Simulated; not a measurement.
CrSe2, MoSe2, WSe2: one prototype (1T monolayer), with Cr, Mo, W on the same site. Each was relaxed with r2SCAN, and the gaps are read on those cells (d direct, i indirect). All cells are non-magnetic, without nuclear motion, and some may be hypothetical.

```json
{"compound": "CrSe2", "a (Å)": "3.233", "gap, PBE (eV)": "none (overlap 0.07)", "gap, r2SCAN (eV)": "none (overlap 0.08)", "gap, PBE+SOC (eV)": "none (overlap 0.06)"}
{"compound": "MoSe2", "a (Å)": "3.307", "gap, PBE (eV)": "none (overlap 0.31)", "gap, r2SCAN (eV)": "none (overlap 0.32)", "gap, PBE+SOC (eV)": "none (overlap 0.24)"}
{"compound": "WSe2", "a (Å)": "3.328", "gap, PBE (eV)": "none (overlap 0.50)", "gap, r2SCAN (eV)": "none (overlap 0.63)", "gap, PBE+SOC (eV)": "none (overlap 0.55)"}
```

From CrSe2 to MoSe2, a changes by +0.074 Å. From MoSe2 to WSe2, a changes by +0.021 Å.

Only the levels marked +SOC include spin-orbit coupling.

Overlapping bands make a metal at that level, for which these meshes are coarse; small forces, stresses and energy differences are uncertain.

Run times: 15 timed runs behind this (inputs of 3 atoms) took 5 to 38 s of wall time each (median 7.4 s), on 2 threads of AMD EPYC 7R13 (Zen 3), plus one NVIDIA H100 GPU for 9 of the runs. The hosts were shared, and the program was a development build.
